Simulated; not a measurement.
A crystal relaxed with r2SCAN has space group P-43m (No. 215) and a = 5.508 Å.

```json
{"atom": "Xx", "site": "3d", "x": "0.5000", "y": "0.0000", "z": "0.0000"}
{"atom": "Sb", "site": "4e", "x": "0.7652", "y": "0.2348", "z": "0.2348"}
{"atom": "Al", "site": "1b", "x": "0.5000", "y": "0.5000", "z": "0.5000"}
```

The r2SCAN gap is direct at Γ: 0.06 eV. (With 0.02 eV of smearing so small a gap leaves both edges partly filled, and it could close between the points sampled.) The HSE06 gap is direct at Γ: 0.44 eV. PBE gives a gap of zero: filled and empty bands touch at Γ. Meshes: r2SCAN 6×6×6, HSE06 4×4×4, PBE 6×6×6.

Question: Which element is Xx?
A. Ga
B. Tl
C. In
D. B

Answer: D. Xx is B: AlB3Sb4, ordered on the zincblende lattice (P-43m) with 8 atoms a cell. Around B lie 4 Sb at 2.34 Å; around Sb lie 3 B at 2.34 Å and 1 Al at 2.53 Å; around Al lie 4 Sb at 2.53 Å.

No spin polarisation. The prototype was imposed, so other structures may be more stable.

Spin-orbit coupling is left out, which matters wherever the heavy atoms make up the band edges.

The meshes of the hybrids are coarse, so their gaps aren't converged to the digits shown.

Wall time of the runs with 8 atoms in the input: PBE relaxation, 9.8 s; r2SCAN single point, 10 s; PBE band structure, 11 s; r2SCAN relaxation, 22 s; HSE06 single point, 98 s. They ran on 4 threads of Arm Neoverse V1. The times give a sense of scale, and aren't a controlled comparison. The hosts were shared, and the program was a development build.
